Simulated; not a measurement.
An input:

```yaml
crystal:
  lattice:
    - [0.0, 1.9391912856, 1.9391912856]
    - [1.9391912856, 0.0, 1.9391912856]
    - [1.9391912856, 1.9391912856, 0.0]
  atoms:
    - { symbol: Pd, position: [0.0, 0.0, 0.0], spin: 0.312, spin_axis: [0, 0, 1] }
hamiltonian:
  xc: pbesol
  pseudopotentials:
    kind: paw_fr
    paw:
      Pd: "pseudopotentials/Pd.paw"
basis:
  ecutwfc: 420
  fft_grid_basis: typed
kpoints:
  mp_grid: { grid: [14, 14, 14], shift: [0, 0, 0] }
magnetization:
  noncollinear: true
  spin_orbit: true
scf:
  occupations: { method: fermi_dirac, width: 0.05 }
```

and its output:

```
Warning: the record states the generating functional pbe (its physics header spells it `PBE`), which answers neither for hamiltonian.xc's functional nor for the pbesol family's — results may be inconsistent (PPs are generated against a specific XC)
Engine: dft, x86_64-unknown-linux-gnu
Pseudopotentials: kind: paw_fr
Pseudopotential: Pd, paw_fr, valence charge 18, recommended cutoff 420 eV (normal) 
Functional definition: PBEsol
  exchange = pbesol_x
  correlation = pbesol_c
Crystal: 1 atoms, lattice volume = 14.585 Å³
Basis set: ecut = 420 eV, 283 PW (Γ)
Bands: 26, of which v1, the nominal top of the filled ones, is band 18 counted from 1 (17 counted from 0)
Symmetry: 8 space group operations + 8 with time reversal
Magnetic group: BNS 139.537 (UNI 1197), of the structure as read, at distance tolerance 2.4e-5 Å
k-points: 244 of 2744 (time reversal used)
Projection manifold: j_resolved (fully-relativistic pseudo-atomic orbitals)
Non-local potential: Pd, projectors of the file, l = 0: 2, l = 1: 4, l = 2: 4, l = 3: 2
PAW form: soft (Blöchl's): semilocal exchange-correlation on the pseudo side does not see the compensation charge
PAW frozen core: Pd, regenerated for the run's functional, and the local potential with it (the file was generated under x = pbe(κ = 0.804, μ = 0.2195149727645171), c = pbe(β = 0.06672455060314922))
PAW one-centre angular grid: Pd, 590 points (default); XC on 64 Gauss nodes
Initial density: superposition of atomic densities (chi_scale 0.1, normalization cell)
Starting moments: Σ|m| = 0.312 μB on 1 of 1 site
Initial wavefunctions: pseudopotential atomic-orbital guess
Functional: x = pbesol(κ = 0.804, μ = 0.12345679012345678), c = pbesol(β = 0.046)
SCF iter   1: F=—  HF=-6909.816156 eV  |F-HF|=—  |Δ(HF+E_count)|=         —  Δρ=1.69e-1  dr2=4.10e0  dr2_m=7.30e-3  ethr=3.10e-3  |M|=2.14e-1 ∫|m|=2.19e-1 μB  |m|>n=0.0e0 m-floor=0.0e0 τ_xc=0.0e0 mc-row=0.0e0  β_m=0.30  ⟨swp⟩=6.3  Hψ=30144  notcnv=0  defer=43
SCF iter   2: F=—  HF=-6909.070803 eV  |F-HF|=—  |Δ(HF+E_count)|=   7.45e-1  Δρ=9.98e-2  dr2=1.43e0  dr2_m=2.65e-3  ethr=3.10e-3  |M|=2.22e-1 ∫|m|=2.29e-1 μB  |m|>n=0.0e0 m-floor=0.0e0 τ_xc=3.0e-6 mc-row=0.0e0  β_m=0.30  ⟨swp⟩=2.6  Hψ=12544  notcnv=0  defer=640
SCF iter   3: F=—  HF=-6908.681702 eV  |F-HF|=—  |Δ(HF+E_count)|=   3.89e-1  Δρ=2.85e-2  dr2=4.33e-2  dr2_m=5.28e-4  ethr=3.10e-3  |M|=2.44e-1 ∫|m|=2.47e-1 μB  |m|>n=0.0e0 m-floor=0.0e0 τ_xc=4.0e-6 mc-row=0.0e0  β_m=0.30  ⟨swp⟩=2.5  Hψ=10355  notcnv=0  defer=639
SCF iter   4: F=—  HF=-6908.682501 eV  |F-HF|=—  |Δ(HF+E_count)|=   7.99e-4  Δρ=6.76e-3  dr2=6.74e-3  dr2_m=3.06e-4  ethr=2.41e-4  |M|=2.43e-1 ∫|m|=2.46e-1 μB  |m|>n=0.0e0 m-floor=0.0e0 τ_xc=7.9e-6 mc-row=0.0e0  β_m=0.30  ⟨swp⟩=2.0  Hψ=13465  notcnv=0  defer=667
SCF iter   5: F=—  HF=-6908.680990 eV  |F-HF|=—  |Δ(HF+E_count)|=   1.51e-3  Δρ=2.28e-3  dr2=1.17e-4  dr2_m=1.73e-4  ethr=3.75e-5  |M|=2.41e-1 ∫|m|=2.45e-1 μB  |m|>n=0.0e0 m-floor=0.0e0 τ_xc=1.2e-5 mc-row=0.0e0  β_m=0.30  ⟨swp⟩=2.0  Hψ=9024  notcnv=0  defer=667
SCF iter   6: F=—  HF=-6908.681598 eV  |F-HF|=—  |Δ(HF+E_count)|=   6.08e-4  Δρ=1.70e-3  dr2=6.65e-5  dr2_m=9.71e-5  ethr=6.50e-7  |M|=2.41e-1 ∫|m|=2.45e-1 μB  |m|>n=0.0e0 m-floor=0.0e0 τ_xc=1.5e-5 mc-row=0.0e0  β_m=0.30  ⟨swp⟩=2.0  Hψ=9464  notcnv=0  defer=667
SCF iter   7: F=—  HF=-6908.681607 eV  |F-HF|=—  |Δ(HF+E_count)|=   8.59e-6  Δρ=1.27e-3  dr2=1.98e-7  dr2_m=5.43e-5  ethr=3.69e-7  |M|=2.40e-1 ∫|m|=2.45e-1 μB  |m|>n=0.0e0 m-floor=0.0e0 τ_xc=1.7e-5 mc-row=0.0e0  β_m=0.30  ⟨swp⟩=2.0  Hψ=7918  notcnv=0  defer=667
Mixer restart at iter 7: flushing history
spin-set hold released at iteration 7 (site moments contracting): the magnetisation degrees of freedom join the quasi-Newton model from the next iteration; the mixer history was flushed
SCF iter   8: F=—  HF=-6908.681621 eV  |F-HF|=—  |Δ(HF+E_count)|=   1.43e-5  Δρ=9.52e-4  dr2=8.34e-8  dr2_m=3.04e-5  ethr=5.56e-10  |M|=2.40e-1 ∫|m|=2.44e-1 μB  |m|>n=0.0e0 m-floor=0.0e0 τ_xc=1.9e-5 mc-row=0.0e0  β_m=0.65  ⟨swp⟩=3.0  Hψ=15074  notcnv=0
SCF iter   9: F=—  HF=-6908.681639 eV  |F-HF|=—  |Δ(HF+E_count)|=   1.78e-5  Δρ=6.68e-5  dr2=5.37e-8  dr2_m=1.53e-7  ethr=4.63e-10  |M|=2.38e-1 ∫|m|=2.43e-1 μB  |m|>n=0.0e0 m-floor=0.0e0 τ_xc=2.7e-5 mc-row=0.0e0  β_m=0.82  ⟨swp⟩=3.0  Hψ=16226  notcnv=0
SCF iter  10: F=—  HF=-6908.681639 eV  |F-HF|=—  |Δ(HF+E_count)|=   1.30e-7  Δρ=5.45e-5  dr2=1.63e-7  dr2_m=9.94e-8  ethr=2.98e-10  |M|=2.38e-1 ∫|m|=2.43e-1 μB  |m|>n=0.0e0 m-floor=0.0e0 τ_xc=2.8e-5 mc-row=0.0e0  β_m=0.86  ⟨swp⟩=2.9  Hψ=12154  notcnv=0
SCF iter  11: F=—  HF=-6908.681639 eV  |F-HF|=—  |Δ(HF+E_count)|=   2.58e-8  Δρ=5.05e-5  dr2=9.26e-8  dr2_m=8.53e-8  ethr=2.98e-10  |M|=2.37e-1 ∫|m|=2.43e-1 μB  |m|>n=0.0e0 m-floor=0.0e0 τ_xc=2.8e-5 mc-row=0.0e0  β_m=0.93  ⟨swp⟩=1.0  Hψ=17501  notcnv=0
SCF iter  12: F=—  HF=-6908.681639 eV  |F-HF|=—  |Δ(HF+E_count)|=   6.07e-8  Δρ=4.38e-5  dr2=4.95e-9  dr2_m=6.41e-8  ethr=2.98e-10  |M|=2.37e-1 ∫|m|=2.42e-1 μB  |m|>n=0.0e0 m-floor=0.0e0 τ_xc=2.8e-5 mc-row=0.0e0  β_m=0.72  ⟨swp⟩=2.0  Hψ=11755  notcnv=0
SCF iter  13: F=—  HF=-6908.681639 eV  |F-HF|=—  |Δ(HF+E_count)|=   1.32e-7  Δρ=1.34e-5  dr2=1.10e-10  dr2_m=5.97e-9  ethr=2.75e-11  |M|=2.35e-1 ∫|m|=2.41e-1 μB  |m|>n=0.0e0 m-floor=0.0e0 τ_xc=2.8e-5 mc-row=0.0e0  β_m=0.85  ⟨swp⟩=3.0  Hψ=14136  notcnv=0
SCF iter  14: F=-6908.681639 eV  HF=-6908.681639 eV  |F-HF|=2.27e-11  |Δ(HF+E_count)|=   1.83e-8  Δρ=1.70e-6  dr2=9.33e-12  dr2_m=9.69e-11  ethr=1.00e-12  |M|=2.35e-1 ∫|m|=2.40e-1 μB  |m|>n=0.0e0 m-floor=0.0e0 τ_xc=2.7e-5 mc-row=0.0e0  ⟨swp⟩=3.0  Hψ=16236  notcnv=0
SCF 1 converged in 14 iterations: F = -6908.681639 eV  dr2 = 9.33e-12
SCF converged after 14 iterations
Magnetization: |M| = 0.2345 μB,  M = (+0.0000, -0.0000, +0.2345) μB
Absolute magnetization: 0.2400 μB (∫|m|, with the PAW one-centre terms)
  site 0: m = (+0.0000, -0.0000, +0.2357) μB, |m| = 0.2357 μB  (R = 1.13 Å)
Free energy (F): -6908.681639 eV
Harris-Foulkes:  -6908.681639 eV  (|F-HF|=2.27e-11)
Internal energy: -6908.661978 eV  (E = F + TS)
E sigma→0 (E₀):  -6908.671809 eV
Entropy (-TS):   -0.019661 eV (-19.661 meV/atom)
Fermi energy:    19.989298 eV
--- Per-component energies (eV) ---
  E_band       = -135.087205
  E_kinetic    = 513.491414
  E_local      = -1731.567325  (includes V_loc(G=0)·N_el)
  E_nonlocal   = 218.008725
  E_hartree    = 702.675924
  E_xc         = -167.816449
  E_vxc        = -211.355096  (∫ρ·V_xc dr)
  E_paw        = -3686.087945  (= ΣΔE_a)
  E_vpaw       = -329.016869  (= ΣTr[D̂ρ^β])
  E_aug_tail   = 0.000215  (compensation charges beyond the density's cutoff)
  E_ewald      = -2757.670944
  E_core_change = 0.304406  (= ΣΔE_core)
  E_smearing   = -0.019661  (= −TS)
  E_closure    = -0.000000  (closes the sum)
  Σ components = -6908.681639   (vs F -6908.681639, Δ=0.00e0)
```

Run time: a run of the calculation behind this took 5.3 s (wall time) on 4 threads (processor not recorded). The program was a development build.
